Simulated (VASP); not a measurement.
Here is a VASP 6.6.1 calculation.

INCAR

```
SYSTEM = MgSe
PREC = Accurate
ENCUT = 520
EDIFF = 1E-6
ISMEAR = 0
SIGMA = 0.02
LREAL = .FALSE.
LASPH = .TRUE.
NELM = 100
ALGO = Fast
ISIF = 2
LWAVE = .FALSE.
LCHARG = .FALSE.
GGA = PE
NBANDS = 16
```

The input KPOINTS:

```
regular mesh
0
G
  8 8 6
  0 0 0
```

POSCAR

```
MgSe
1.0
    3.7963811565      0.0000000000      0.0000000000
    0.0000000000      3.7963811565      0.0000000000
    0.0000000000      0.0000000000      5.5974464459
Mg Se
2 2
Direct
    0.0000000000      0.0000000000      0.0000000000
    0.5000000000      0.5000000000      0.5000000000
    0.5000000000      0.5000000000      0.0000000000
    0.0000000000      0.0000000000      0.5000000000
```

Potentials or basis: VASP PAW PBE potentials, release 64 (Mg, Se).

Command:

```console
$ cat potpaw_PBE.64/Mg/POTCAR potpaw_PBE.64/Se/POTCAR > POTCAR
$ mpirun -np 1 vasp_std > vasp.out
```

Task: Estimate the pressure.

Result: 2.4 GPa.

Task: What does it give for the band gap on the k mesh?

Result: 1.63 eV.

Stress tensor (GPa, compression positive):
```
 3.66  0.00  0.00
 0.00  3.66  0.00
 0.00  0.00 -0.19
```

A k mesh can miss the band edges.

Cost: the PBE single point behind this (4 atoms in its input) took 33 s (wall time) on one MPI rank of Intel Xeon Platinum 8488C (Sapphire Rapids). The host was shared, so the time is rough.
